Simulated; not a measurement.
An input:

```yaml
crystal:
  lattice:
    - [0.0, 2.342530323, 2.342530323]
    - [2.342530323, 0.0, 2.342530323]
    - [2.342530323, 2.342530323, 0.0]
  atoms:
    - { symbol: Sb, position: [0.0, 0.0, 0.0] }
hamiltonian:
  xc: lda
  pseudopotentials:
    kind: paw
    paw:
      Sb: "pseudopotentials/Sb.paw"
basis:
  ecutwfc: 420
  fft_grid_basis: typed
kpoints:
  mp_grid: { grid: [13, 13, 13], shift: [0, 0, 0] }
magnetization:
  spin_polarized: false
scf:
  occupations: { method: fermi_dirac, width: 0.1 }
  lower_state_search: "off"
output:
  stress: true
```

and its output:

```
Warning: the record states the generating functional pbe (its physics header spells it `PBE`), which answers neither for hamiltonian.xc's functional nor for the lda family's — results may be inconsistent (PPs are generated against a specific XC)
Engine: dft, aarch64-unknown-linux-gnu
Pseudopotentials: kind: paw
Pseudopotential: Sb, paw, valence charge 15, recommended cutoff 420 eV (normal) 
Functional definition: SPW92
  exchange = slater_x
  correlation = pw_c
Crystal: 1 atoms, lattice volume = 25.709 Å³
Basis set: ecut = 420 eV, 531 PW (Γ)
Bands: 12, of which v1, the nominal top of the filled ones, is band 8 counted from 1 (7 counted from 0)
Symmetry: 48 space group operations
Space group: Fm-3m (ITA 225), of the structure as read, at distance tolerance 3.0e-5 Å
k-points: 84 of 2197
Non-local potential: Sb, projectors of the file, l = 0: 2, l = 1: 2, l = 2: 2, l = 3: 2
PAW form: soft (Blöchl's): semilocal exchange-correlation on the pseudo side does not see the compensation charge
PAW frozen core: Sb, regenerated for the run's functional, and the local potential with it (the file was generated under x = pbe(κ = 0.804, μ = 0.2195149727645171), c = pbe(β = 0.06672455060314922))
PAW one-centre angular grid: Sb, 590 points (default); XC on 64 Gauss nodes
Initial density: superposition of atomic densities (neutral atoms: chi_scale 0, normalization atom), corrected by the library's trained network
Initial wavefunctions: pseudopotential atomic-orbital guess
Functional: x = slater, c = lda
SCF iter   1: F=—  HF=-6335.540642 eV  |F-HF|=—  |Δ(HF+E_count)|=         —  Δρ=6.83e-3  dr2=4.64e-3  ethr=1.77e-3  ⟨swp⟩=5.0  Hψ=5884  notcnv=0
SCF iter   2: F=—  HF=-6335.538511 eV  |F-HF|=—  |Δ(HF+E_count)|=   2.13e-3  Δρ=3.76e-3  dr2=1.45e-3  ethr=3.09e-5  ⟨swp⟩=1.7  Hψ=1751  notcnv=0
SCF iter   3: F=—  HF=-6335.537934 eV  |F-HF|=—  |Δ(HF+E_count)|=   5.77e-4  Δρ=4.93e-4  dr2=6.19e-5  ethr=9.69e-6  ⟨swp⟩=2.0  Hψ=1404  notcnv=0
SCF iter   4: F=—  HF=-6335.537933 eV  |F-HF|=—  |Δ(HF+E_count)|=   1.61e-6  Δρ=4.91e-4  dr2=5.50e-5  ethr=4.13e-7  ⟨swp⟩=2.0  Hψ=1605  notcnv=0
SCF iter   5: F=—  HF=-6335.537900 eV  |F-HF|=—  |Δ(HF+E_count)|=   3.27e-5  Δρ=1.93e-4  dr2=8.74e-6  ethr=3.67e-7  ⟨swp⟩=2.9  Hψ=1766  notcnv=0
SCF iter   6: F=—  HF=-6335.537894 eV  |F-HF|=—  |Δ(HF+E_count)|=   6.00e-6  Δρ=3.15e-5  dr2=2.32e-7  ethr=5.83e-8  ⟨swp⟩=2.0  Hψ=1603  notcnv=0
SCF iter   7: F=-6335.537894 eV  HF=-6335.537894 eV  |F-HF|=1.90e-9  |Δ(HF+E_count)|=   1.67e-7  Δρ=2.36e-6  dr2=1.36e-9  ethr=6.67e-10  ⟨swp⟩=4.6  Hψ=3091  notcnv=0
SCF 1 converged in 7 iterations: F = -6335.537894 eV  dr2 = 1.36e-9
SCF converged after 7 iterations
Free energy (F): -6335.537894 eV
Harris-Foulkes:  -6335.537894 eV  (|F-HF|=1.90e-9)
Internal energy: -6335.513273 eV  (E = F + TS)
E sigma→0 (E₀):  -6335.525583 eV
Entropy (-TS):   -0.024621 eV (-24.621 meV/atom)
Fermi energy:    12.088684 eV
--- Per-component energies (eV) ---
  E_band       = -137.366591
  E_kinetic    = 208.787049
  E_local      = -1401.970914  (includes V_loc(G=0)·N_el)
  E_nonlocal   = 365.670768
  E_hartree    = 640.888908
  E_xc         = -138.502542
  E_vxc        = -98.113223  (∫ρ·V_xc dr)
  E_paw        = -4425.631051  (= ΣΔE_a)
  E_vpaw       = -493.519978  (= ΣTr[D̂ρ^β])
  E_aug_tail   = -0.000002  (compensation charges beyond the density's cutoff)
  E_ewald      = -1585.314313
  E_core_change = 0.558824  (= ΣΔE_core)
  E_smearing   = -0.024621  (= −TS)
  E_closure    = 0.000000  (closes the sum)
  Σ components = -6335.537894   (vs F -6335.537894, Δ=0.00e0)
--- Stress (GPa, compression-positive) ---
        0.061293       0.000000       0.000000
       -0.000000       0.061293       0.000000
        0.000000       0.000000       0.061293
  P = ⅓ Tr σ = 0.0613 GPa (0.613 kbar)
```

The run behind this took 0.72 s of wall time on 2 threads (processor not recorded). The program was a development build.
